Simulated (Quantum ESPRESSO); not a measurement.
# GaP (F-43m): modes at Γ and the response to a field, part 3 of 4

Aim: the zone-centre modes of GaP (F-43m).

Quantum ESPRESSO 7.5; DFT LDA, scalar-relativistic, plane waves, JTH PAW pseudopotentials.

So far, gap on the k-mesh (eV): step 2 (a probe with smearing) 1.49; step 3 (relaxation) 1.43; step 8 (ground state, volume × 0.94) 1.29.

## (9) Linear response at Γ, volume × 0.94

It starts from a fresh copy of the ground state of step 8.

File ph.in:

```
phonons
&INPUTPH
  prefix = 'x'
  outdir = './tmp'
  fildyn = 's.dyn'
  tr2_ph = 1.0d-18
  epsil  = .true.
/
0.000000000000 0.000000000000 0.000000000000
```

The run is started by

```console
$ OMP_NUM_THREADS=1 mpirun -n 4 ph.x -nk 4 -in ph.in > ph.out
```

Log:

```text
[banners, grids, parts of the stress and lines that vanish by symmetry left out]
[banner, memory and clock lines left out]
Program PHONON v.7.5

     ./tmp/x.save/

     file Ga.upf: wavefunction(s)  0S 4P 0P 3D 0D renormalized
     file P.upf: wavefunction(s)  0S 0P renormalized

     IMPORTANT: XC functional enforced from input :
     Exchange-correlation= PW
                           (   1   4   0   0   0   0   0)
     Any further DFT definition will be discarded
     Please, verify this is what you really want

     G-vector sticks info

     negative rho (up, down):  8.095E-04 0.000E+00
     Reading collected, re-writing distributed wavefunctions in ./tmp/

     Number and degeneracy of irreps per q-point
       N         xq(1)         xq(2)         xq(3)   N irreps
       1   0.000000000   0.000000000   0.000000000       2
        3   3

     Calculation of q =    0.0000000   0.0000000   0.0000000

     phonons

     bravais-lattice index     =            2
     lattice parameter (alat)  =       9.9788  a.u.
     unit-cell volume          =     248.4114 (a.u.)^3
     number of atoms/cell      =            2
     number of atomic types    =            2
     kinetic-energy cut-off    =      60.0000  Ry
     charge density cut-off    =     480.0000  Ry
     convergence threshold     =      1.0E-18
     beta                      =       0.7000
     number of iterations used =            4
     Exchange-correlation= PW
                           (   1   4   0   0   0   0   0)

     celldm(1)=    9.97877  celldm(2)=    0.00000  celldm(3)=    0.00000
     celldm(4)=    0.00000  celldm(5)=    0.00000  celldm(6)=    0.00000

     crystal axes: (cart. coord. in units of alat)
               a(1) = ( -0.5000  0.0000  0.5000 )
               a(2) = (  0.0000  0.5000  0.5000 )
               a(3) = ( -0.5000  0.5000  0.0000 )

     reciprocal axes: (cart. coord. in units 2 pi/alat)
               b(1) = ( -1.0000 -1.0000  1.0000 )
               b(2) = (  1.0000  1.0000  1.0000 )
               b(3) = ( -1.0000  1.0000 -1.0000 )

     Atoms inside the unit cell:

     Cartesian axes

     site n.  atom      mass           positions (alat units)
        1  Ga     69.7230   tau(    1) = (    0.00000    0.00000    0.00000  )
        2  P      30.9738   tau(    2) = (   -0.25000    0.25000    0.25000  )

     Computing dynamical matrix for
                    q = (   0.0000000   0.0000000   0.0000000 )

     25 Sym.Ops. (with q -> -q+G )

     G cutoff = 1210.6981  (  44039 G-vectors)     FFT grid: ( 50, 50, 50)
     G cutoff =  605.3490  (  15593 G-vectors)  smooth grid: ( 36, 36, 36)
     number of k points=    29
                       cart. coord. in units 2pi/alat
        k(    1) = (   0.0000000   0.0000000   0.0000000), wk =   0.0039062
        k(    2) = (  -0.1250000   0.1250000  -0.1250000), wk =   0.0312500
        k(    3) = (  -0.2500000   0.2500000  -0.2500000), wk =   0.0312500
        [... further k-points left out ...]

     PseudoPot. # 1 for Ga read from file:
     ./pseudo/Ga.upf
     Pseudo is Projector augmented-wave + core cor, Zval = 13.0
     Shape of augmentation charge: BESSEL
     Using radial grid of 1052 points,  6 beta functions with:
                l(1) =   0
                l(2) =   0
                l(3) =   1
                l(4) =   1
                l(5) =   2
                l(6) =   2
     Q(r) pseudized with 0 coefficients

     PseudoPot. # 2 for P  read from file:
     ./pseudo/P.upf
     Pseudo is Projector augmented-wave + core cor, Zval =  5.0
     Shape of augmentation charge: SINC**2
     Using radial grid of  994 points,  4 beta functions with:
                l(1) =   0
                l(2) =   0
                l(3) =   1
                l(4) =   1
     Q(r) pseudized with 0 coefficients

     Mode symmetry, T_d (-43m)  point group:

     Electric field:
     Dielectric constant
     Born effective charges as d Force / d E

     Atomic displacements:
     There are    2 irreducible representations

     Representation     1      3 modes -  To be done

     Representation     2      3 modes -  To be done

     Alpha used in Ewald sum =   2.8000

     negative rho (up, down):  8.095E-04 0.000E+00

     Electric Fields Calculation

      iter #   1   av.it.:   5.8
      thresh= 1.000E-02 alpha_mix =  0.700 |ddv_scf|^2 =  6.108E-08

      iter #   2   av.it.:  13.6
      thresh= 2.471E-05 alpha_mix =  0.700 |ddv_scf|^2 =  4.334E-09

      iter #   3   av.it.:  13.0
      thresh= 6.584E-06 alpha_mix =  0.700 |ddv_scf|^2 =  3.603E-11

      iter #   4   av.it.:  13.7
      thresh= 6.002E-07 alpha_mix =  0.700 |ddv_scf|^2 =  3.697E-13

      iter #   5   av.it.:  13.2
      thresh= 6.080E-08 alpha_mix =  0.700 |ddv_scf|^2 =  1.942E-14

      iter #   6   av.it.:  13.2
      thresh= 1.394E-08 alpha_mix =  0.700 |ddv_scf|^2 =  3.725E-17

      iter #   7   av.it.:  13.8
      thresh= 6.103E-10 alpha_mix =  0.700 |ddv_scf|^2 =  2.073E-18

      iter #   8   av.it.:  14.0
      thresh= 1.440E-10 alpha_mix =  0.700 |ddv_scf|^2 =  9.502E-21

     End of electric fields calculation

          Dielectric constant in cartesian axis

          (      11.000039318       0.000000000       0.000000000 )
          (       0.000000000      11.000039318      -0.000000000 )
          (       0.000000000      -0.000000000      11.000039318 )

          Effective charges (d Force / dE) in cartesian axis without acoustic sum rule applied (asr)

           atom    1  Ga    Mean Z*:        1.95126
      Ex  (        1.95126       -0.00000       -0.00000 )
      Ey  (       -0.00000        1.95126        0.00000 )
      Ez  (        0.00000        0.00000        1.95126 )
           atom    2  P     Mean Z*:       -2.06753
      Ex  (       -2.06753        0.00000       -0.00000 )
      Ey  (        0.00000       -2.06753        0.00000 )
      Ez  (       -0.00000        0.00000       -2.06753 )

          Effective charges Sum: Mean:       -0.11628
             -0.11628        0.00000       -0.00000
              0.00000       -0.11628        0.00000
             -0.00000        0.00000       -0.11628

          Effective charges (d Force / dE) in cartesian axis with asr applied:
           atom    1  Ga    Mean Z*:        2.00939
      E*x (        2.00939       -0.00000        0.00000 )
      E*y (       -0.00000        2.00939        0.00000 )
      E*z (        0.00000        0.00000        2.00939 )
           atom    2  P     Mean Z*:       -2.00939
      E*x (       -2.00939        0.00000       -0.00000 )
      E*y (        0.00000       -2.00939       -0.00000 )
      E*z (       -0.00000       -0.00000       -2.00939 )

     Representation #   1 modes #   1   2   3

     Self-consistent Calculation

      iter #   1   av.it.:   5.1
      thresh= 1.000E-02 alpha_mix =  0.700 |ddv_scf|^2 =  3.032E-08

      iter #   2   av.it.:  13.6
      thresh= 1.741E-05 alpha_mix =  0.700 |ddv_scf|^2 =  1.938E-09

      iter #   3   av.it.:  13.3
      thresh= 4.402E-06 alpha_mix =  0.700 |ddv_scf|^2 =  2.286E-11

      iter #   4   av.it.:  13.3
      thresh= 4.781E-07 alpha_mix =  0.700 |ddv_scf|^2 =  1.300E-13

      iter #   5   av.it.:  13.8
      thresh= 3.606E-08 alpha_mix =  0.700 |ddv_scf|^2 =  4.922E-15

      iter #   6   av.it.:  13.8
      thresh= 7.016E-09 alpha_mix =  0.700 |ddv_scf|^2 =  2.195E-17

[...]
End of self-consistent calculation

     Convergence has been achieved

     Representation #   2 modes #   4   5   6

     Self-consistent Calculation

[...]
iter #   2   av.it.:  13.4
      thresh= 1.205E-04 alpha_mix =  0.700 |ddv_scf|^2 =  1.907E-08

      iter #   3   av.it.:  13.4
      thresh= 1.381E-05 alpha_mix =  0.700 |ddv_scf|^2 =  5.317E-10

      iter #   4   av.it.:  13.4
      thresh= 2.306E-06 alpha_mix =  0.700 |ddv_scf|^2 =  1.220E-11

      iter #   5   av.it.:  13.7
      thresh= 3.492E-07 alpha_mix =  0.700 |ddv_scf|^2 =  7.658E-13

      iter #   6   av.it.:  13.0
      thresh= 8.751E-08 alpha_mix =  0.700 |ddv_scf|^2 =  5.445E-15

      iter #   7   av.it.:  13.5
      thresh= 7.379E-09 alpha_mix =  0.700 |ddv_scf|^2 =  1.375E-16

      iter #   8   av.it.:  14.0
      thresh= 1.173E-09 alpha_mix =  0.700 |ddv_scf|^2 =  8.424E-19

     End of self-consistent calculation

     Convergence has been achieved

     Number of q in the star =    1
     List of q in the star:
          1   0.000000000   0.000000000   0.000000000

          Dielectric constant in cartesian axis

          (      11.000039318       0.000000000       0.000000000 )
          (       0.000000000      11.000039318      -0.000000000 )
          (       0.000000000      -0.000000000      11.000039318 )

          Effective charges (d Force / dE) in cartesian axis without acoustic sum rule applied (asr)

           atom    1  Ga    Mean Z*:        1.95126
      Ex  (        1.95126       -0.00000       -0.00000 )
      Ey  (       -0.00000        1.95126        0.00000 )
      Ez  (        0.00000        0.00000        1.95126 )
           atom    2  P     Mean Z*:       -2.06753
      Ex  (       -2.06753        0.00000       -0.00000 )
      Ey  (        0.00000       -2.06753        0.00000 )
      Ez  (       -0.00000        0.00000       -2.06753 )

          Effective charges Sum: Mean:       -0.11628
             -0.11628        0.00000       -0.00000
              0.00000       -0.11628        0.00000
             -0.00000        0.00000       -0.11628

          Effective charges (d Force / dE) in cartesian axis with asr applied:
           atom    1  Ga    Mean Z*:        2.00939
      E*x (        2.00939       -0.00000        0.00000 )
      E*y (       -0.00000        2.00939        0.00000 )
      E*z (        0.00000        0.00000        2.00939 )
           atom    2  P     Mean Z*:       -2.00939
      E*x (       -2.00939        0.00000       -0.00000 )
      E*y (        0.00000       -2.00939       -0.00000 )
      E*z (       -0.00000       -0.00000       -2.00939 )

     Diagonalizing the dynamical matrix

     q = (    0.000000000   0.000000000   0.000000000 )

 **************************************************************************
     freq (    1) =       0.058584 [THz] =       1.954167 [cm-1]
     freq (    2) =       0.058584 [THz] =       1.954167 [cm-1]
     freq (    3) =       0.058584 [THz] =       1.954167 [cm-1]
     freq (    4) =      11.793500 [THz] =     393.388814 [cm-1]
     freq (    5) =      11.793500 [THz] =     393.388814 [cm-1]
     freq (    6) =      11.793500 [THz] =     393.388814 [cm-1]
 **************************************************************************

     Mode symmetry, T_d (-43m)  point group:

     freq (   1-   3) =          2.0  [cm-1]   --> T_2  G_15 P_4   I+R
     freq (   4-   6) =        393.4  [cm-1]   --> T_2  G_15 P_4   I+R
```

Wall time 1.8 min (4 MPI ranks of Arm Neoverse V1, shared host); 7.3 min of CPU time.

Read from the output:

```
miss of the charge sum rule                                       : 0.1163 e
largest acoustic frequency at the zone centre before the sum rule : 1.95 cm⁻¹
highest optical zone-centre mode (no LO-TO term)                  : 393.4 cm⁻¹
lowest optical zone-centre mode                                   : 393.4 cm⁻¹
mean high-frequency dielectric constant                           : 11
largest Born charge in size (third of the trace)                  : 2.067 e
```

Born charge (rows field, columns displacement), before the sum rule (e), principal values of the symmetric part by kind of site:

```tsv
atom	atoms with these values	low	middle	high	mean
Ga1	1	1.95	1.95	1.95	1.95
P2	1	-2.07	-2.07	-2.07	-2.07
```

In full for P2:

```
-2.07  0.00  0.00
 0.00 -2.07  0.00
 0.00  0.00 -2.07
```

High-frequency dielectric tensor:

```
11.00  0.00  0.00
 0.00 11.00  0.00
 0.00  0.00 11.00
```

The highest optical mode without the LO-TO term lies at 393.4 cm⁻¹.

## (10) Self-consistent run for the response, volume × 0.97

File scf.in:

```
&CONTROL
  calculation = 'scf'
  prefix      = 'x'
  outdir      = './tmp'
  pseudo_dir  = './pseudo'
  tprnfor     = .true.
  tstress     = .true.
/
&SYSTEM
  ibrav       = 2
  celldm(1)   = 10.08382111
  nat         = 2
  ntyp        = 2
  ecutwfc     = 60.0
  ecutrho     = 480.0
  occupations = 'fixed'
  nbnd        = 11
/
&ELECTRONS
  conv_thr         = 1.0d-12
  mixing_beta      = 0.7
  electron_maxstep = 100
/
ATOMIC_SPECIES
 Ga     69.7230  Ga.upf
 P      30.9738  P.upf
ATOMIC_POSITIONS crystal
 Ga     0.000000000   0.000000000   0.000000000
 P      0.250000000   0.250000000   0.250000000
K_POINTS automatic
 8 8 8 0 0 0
```

The run is started by

```console
$ OMP_NUM_THREADS=1 mpirun -n 4 pw.x -nk 4 -in scf.in > scf.out
```

Log:

```text
[banners, grids, parts of the stress and lines that vanish by symmetry left out]
[banner, memory and clock lines left out]
Program PWSCF v.7.5

[...]
kinetic-energy cutoff     =      60.0000  Ry
     charge density cutoff     =     480.0000  Ry
     scf convergence threshold =      1.0E-12
[...]
Exchange-correlation= SLA PW NOGX NOGC
                           (   1   4   0   0   0   0   0)
[...]
24 Sym. Ops. (no inversion) found
[...]
number of k points=    29
[...]
End of self-consistent calculation
[...]
highest occupied, lowest unoccupied level (ev):     8.1451    9.5098
!    total energy              =    -325.69722550 Ry
[...]
convergence has been achieved in  11 iterations
[...]
atom    1 type  1   force =     0.00000000   -0.00000000    0.00000000
     atom    2 type  2   force =     0.00000000    0.00000000    0.00000000
     Total force =     0.000000     Total SCF correction =     0.000000
[...]
total   stress  (Ry/bohr**3)                   (kbar)     P=       29.75
[...]
XML data file, charge density, pseudopotentials, collected wavefunctions
```

Run time: 6.8 s. Hardware: 4 MPI ranks.

Read from the output:

```yaml
volume_per_atom: 18.99 Å³
pressure: 2.975 GPa
gap_on_the_k_mesh: 1.365 eV
```

## (11) Zone-centre response, volume × 0.97

It starts from a fresh copy of the ground state of step 10.

ph.in is that of step 9.

The run is started by

```console
$ OMP_NUM_THREADS=1 mpirun -n 4 ph.x -nk 4 -in ph.in > ph.out
```

Log:

```text
[banners, grids, parts of the stress and lines that vanish by symmetry left out]
[banner, memory and clock lines left out]
Program PHONON v.7.5

[...]
Exchange-correlation= PW
                           (   1   4   0   0   0   0   0)
[...]
kinetic-energy cut-off    =      60.0000  Ry
     charge density cut-off    =     480.0000  Ry
     convergence threshold     =      1.0E-18
[...]
Exchange-correlation= PW
                           (   1   4   0   0   0   0   0)
[...]
q = (   0.0000000   0.0000000   0.0000000 )
     25 Sym.Ops. (with q -> -q+G )
     G cutoff = 1236.3225  (  45671 G-vectors)     FFT grid: ( 50, 50, 50)
     G cutoff =  618.1612  (  16145 G-vectors)  smooth grid: ( 36, 36, 36)
     number of k points=    29
[...]
Mode symmetry, T_d (-43m)  point group:
[...]
Dielectric constant
[...]
End of electric fields calculation
          Dielectric constant in cartesian axis
[...]
Ey  (        0.00000        2.00352        0.00000 )
      Ez  (       -0.00000        0.00000        2.00352 )
           atom    2  P     Mean Z*:       -2.12263
      Ex  (       -2.12263       -0.00000        0.00000 )
      Ey  (       -0.00000       -2.12263        0.00000 )
      Ez  (        0.00000        0.00000       -2.12263 )
          Effective charges Sum: Mean:       -0.11911
[...]
Effective charges (d Force / dE) in cartesian axis with asr applied:
           atom    1  Ga    Mean Z*:        2.06307
[...]
atom    2  P     Mean Z*:       -2.06307
[...]
q = (    0.000000000   0.000000000   0.000000000 )
[...]
freq (    1) =       0.047558 [THz] =       1.586354 [cm-1]
     freq (    2) =       0.047558 [THz] =       1.586354 [cm-1]
     freq (    3) =       0.047558 [THz] =       1.586354 [cm-1]
     freq (    4) =      11.354101 [THz] =     378.732044 [cm-1]
     freq (    5) =      11.354101 [THz] =     378.732044 [cm-1]
     freq (    6) =      11.354101 [THz] =     378.732044 [cm-1]
[...]
Mode symmetry, T_d (-43m)  point group:
     freq (   1-   3) =          1.6  [cm-1]   --> T_2  G_15 P_4   I+R
     freq (   4-   6) =        378.7  [cm-1]   --> T_2  G_15 P_4   I+R
```

The job ended after 1.8 min (4 MPI ranks; 7.3 min of CPU time).

Numbers from this step:

```yaml
miss_of_the_charge_sum_rule: 0.1191 e
largest_acoustic_frequency_at_the_zone_centre_before_the_sum_rule: 1.59 cm⁻¹
highest_optical_zone_centre_mode_no_lo_to_term: 378.7 cm⁻¹
lowest_optical_zone_centre_mode: 378.7 cm⁻¹
mean_high_frequency_dielectric_constant: 11.24
largest_born_charge_in_size_third_of_the_trace: 2.123 e
```

Born charge (rows field, columns displacement), before the sum rule (e), principal values of the symmetric part by kind of site:

```tsv
atom	atoms with these values	low	middle	high	mean
Ga1	1	2.00	2.00	2.00	2.00
P2	1	-2.12	-2.12	-2.12	-2.12
```

In full for Ga1:

```
2.00 0.00 0.00
0.00 2.00 0.00
0.00 0.00 2.00
```

The highest optical mode without the LO-TO term lies at 378.7 cm⁻¹, -14.7 from the run before.

## (12) Self-consistent run for the response, volume × 1.03

scf.in: that of step 10 with these lines changed.

```diff
@@ -10,3 +10,3 @@
   ibrav       = 2
-  celldm(1)   = 10.08382111
+  celldm(1)   = 10.28758957
   nat         = 2
```

The run is started by

```console
$ OMP_NUM_THREADS=1 mpirun -n 4 pw.x -nk 4 -in scf.in > scf.out
```

Log:

```text
[banners, grids, parts of the stress and lines that vanish by symmetry left out]
[banner, memory and clock lines left out]
Program PWSCF v.7.5

[...]
kinetic-energy cutoff     =      60.0000  Ry
     charge density cutoff     =     480.0000  Ry
     scf convergence threshold =      1.0E-12
[...]
Exchange-correlation= SLA PW NOGX NOGC
                           (   1   4   0   0   0   0   0)
[...]
24 Sym. Ops. (no inversion) found
[...]
number of k points=    29
[...]
End of self-consistent calculation
[...]
highest occupied, lowest unoccupied level (ev):     7.3323    8.8167
!    total energy              =    -325.69735125 Ry
[...]
convergence has been achieved in  11 iterations
[...]
atom    1 type  1   force =     0.00000000    0.00000000    0.00000000
     atom    2 type  2   force =     0.00000000    0.00000000    0.00000000
     Total force =     0.000000     Total SCF correction =     0.000000
[...]
total   stress  (Ry/bohr**3)                   (kbar)     P=      -24.65
[...]
XML data file, charge density, pseudopotentials, collected wavefunctions
```

The job ended after 7.1 s (4 MPI ranks; 28 s of CPU time).

Read from the output:

| Quantity | Value |
| --- | --- |
| volume per atom | 20.17 Å³ |
| pressure | -2.465 GPa |
| gap on the k-mesh | 1.484 eV |

## (13) Zone-centre response, volume × 1.03

It starts from a fresh copy of the ground state of step 12.

ph.in is that of step 11.

The run is started by

```console
$ OMP_NUM_THREADS=1 mpirun -n 4 ph.x -nk 4 -in ph.in > ph.out
```

Log:

```text
[banners, grids, parts of the stress and lines that vanish by symmetry left out]
[banner, memory and clock lines left out]
Program PHONON v.7.5

[...]
Exchange-correlation= PW
                           (   1   4   0   0   0   0   0)
[...]
kinetic-energy cut-off    =      60.0000  Ry
     charge density cut-off    =     480.0000  Ry
     convergence threshold     =      1.0E-18
[...]
Exchange-correlation= PW
                           (   1   4   0   0   0   0   0)
[...]
q = (   0.0000000   0.0000000   0.0000000 )
     25 Sym.Ops. (with q -> -q+G )
     G cutoff = 1286.7932  (  48359 G-vectors)     FFT grid: ( 54, 54, 54)
     G cutoff =  643.3966  (  16961 G-vectors)  smooth grid: ( 36, 36, 36)
     number of k points=    29
[...]
Mode symmetry, T_d (-43m)  point group:
[...]
Dielectric constant
[...]
End of electric fields calculation
          Dielectric constant in cartesian axis
[...]
Ey  (       -0.00000        2.10451        0.00000 )
      Ez  (        0.00000        0.00000        2.10451 )
           atom    2  P     Mean Z*:       -2.23346
      Ex  (       -2.23346       -0.00000        0.00000 )
      Ey  (       -0.00000       -2.23346       -0.00000 )
      Ez  (       -0.00000       -0.00000       -2.23346 )
          Effective charges Sum: Mean:       -0.12895
[...]
Effective charges (d Force / dE) in cartesian axis with asr applied:
           atom    1  Ga    Mean Z*:        2.16898
[...]
atom    2  P     Mean Z*:       -2.16898
[...]
q = (    0.000000000   0.000000000   0.000000000 )
[...]
freq (    1) =       0.041863 [THz] =       1.396408 [cm-1]
     freq (    2) =       0.041863 [THz] =       1.396408 [cm-1]
     freq (    3) =       0.041863 [THz] =       1.396408 [cm-1]
     freq (    4) =      10.551121 [THz] =     351.947512 [cm-1]
     freq (    5) =      10.551121 [THz] =     351.947512 [cm-1]
     freq (    6) =      10.551121 [THz] =     351.947512 [cm-1]
[...]
Mode symmetry, T_d (-43m)  point group:
     freq (   1-   3) =          1.4  [cm-1]   --> T_2  G_15 P_4   I+R
     freq (   4-   6) =        351.9  [cm-1]   --> T_2  G_15 P_4   I+R
```

Wall time 1.9 min (4 MPI ranks).

Read from the output:

```yaml
miss_of_the_charge_sum_rule: 0.1290 e
largest_acoustic_frequency_at_the_zone_centre_before_the_sum_rule: 1.4 cm⁻¹
highest_optical_zone_centre_mode_no_lo_to_term: 351.9 cm⁻¹
lowest_optical_zone_centre_mode: 351.9 cm⁻¹
mean_high_frequency_dielectric_constant: 11.98
largest_born_charge_in_size_third_of_the_trace: 2.233 e
```

Born charge (rows field, columns displacement), before the sum rule (e), principal values of the symmetric part by kind of site:

```tsv
atom	atoms with these values	low	middle	high	mean
Ga1	1	2.10	2.10	2.10	2.10
P2	1	-2.23	-2.23	-2.23	-2.23
```

In full for Ga1:

```
2.10 0.00 0.00
0.00 2.10 0.00
0.00 0.00 2.10
```

The highest optical mode without the LO-TO term lies at 351.9 cm⁻¹, -26.8 from the run before.

(Part 3 of 4 ends here.)

[Host names and launcher messages were left out of these logs when they were recorded.]

[Logs are printed without paths, hosts, clocks, repeated set-up lines and the standing remarks that a program may print on its own settings, such as how far it seeks lower states.]

[Hosts, paths, dates, database ids (printed as entryN), source tags and the programs' standing remarks are cut or masked in the printed files.]
